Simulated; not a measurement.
# Competing defect configurations in β-Ga2O3, charge +1

Calculated with an electronic-structure code (density functional theory, PAW, plane waves); no spin–orbit coupling unless a column names it. Supercell Ga48O73, charge +1, a = 12.277 Å, b = 9.142 Å, c = 11.621 Å, α = 90.00°, β = 103.72°, γ = 90.00°, the single k point (¼, ¼, ¼) without its symmetry partners. All starts hold the same atoms, so total energies compare directly. Each was relaxed with PBEsol in a fixed cell; other functionals are single points on PBEsol atoms.

Starts (places in fractions of the cell):
- start 1: O started at a second open point at (0.513, 0.535, 0.513)
- start 2: an added O started as a split pair with a Ga atom at (0.410, 0.500, 0.602)
- start 3: O started on a Ga site and Ga started in the widest void, 1.86 Å apart on the ideal sites at (0.410, 0.500, 0.602; 0.500, 0.546, 0.500)
- start 4: O started midway between two neighbours at (0.372, 0.500, 0.524)
- start 5: O started in the widest void at (0.500, 0.546, 0.500)
- start 6: an added O started as a split pair with an O atom at (0.496, 0.333, 0.628)

Which start is likely to end lowest, and by about how much?

PBEsol: start 1, by 0.28 eV over the next; r²SCAN: start 1, by 0.31 eV over the next.

| start | PBEsol energy above the lowest (eV) | r²SCAN energy above the lowest (eV) | moment (μB; PBEsol, r²SCAN) | nearest atoms at the end (Å) |
| --- | --- | --- | --- | --- |
| start 1 | 0.00 | 0.00 | 1.0; 1.0 | O 1.34, Ga 2.00, Ga 2.05, O 2.58 |
| start 2 | 0.70 | 0.79 | 1.0; 1.0 | O 1.36, Ga 1.92, Ga 1.94, O 2.60 |
| start 3 | 0.92 | 1.02 | 1.0; 1.0 | O 1.33, Ga 1.96, O 2.31, O 2.31 |
| start 4 | 0.28 | 0.31 | 1.0; 1.0 | O 1.32, Ga 1.94, O 2.44, O 2.45 |
| start 5 | 0.72 | 2.60 | 1.0; 1.0 (absolute 2.9) | O 1.34, Ga 1.91, O 2.45, O 2.45 |
| start 6 | 0.81 | 0.96 | 1.0; 1.0 | O 1.38, Ga 1.94, O 2.32, Ga 2.33 |

The functionals agree on the lowest. By r²SCAN the Boltzmann weight of the second against the lowest is about 0.03 at 1000 K, before site counts and vibrations. In start 1, start 5 an atom moved over 1.2 Å, so the end is another structure than the start's name says.

Nearest atoms count from the first placed atom, else from the first vacant site. Each end is a point of small forces, not tested as a minimum, and a lower structure may exist that no start reached.

Time and hardware: 13 timed runs behind this (inputs of 121 atoms) took 9.4 s to 2.2 min of wall time each (median 20 s), on one NVIDIA GB200 or H100 GPU, with 8 to 11 threads of AMD EPYC 7R13 or Arm Neoverse V2. For example: r2SCAN single point (6 runs), 9.4 to 11 s each on one NVIDIA GB200 GPU, with 8 threads; PBEsol relaxation (5 runs), 20 to 57 s each on one NVIDIA GB200 or H100 GPU, with 8 to 11 threads. Launch command of the longest: `dft run in.yaml --threads 11 --pin off --max-ram 161500MiB --runs-dir r --events-out ev --progress --plain --backend cuda --devices 0, --max-vram 75GiB`. Each time covers all that its run computed. The hosts were shared, so the times are rough. The program was a development build.
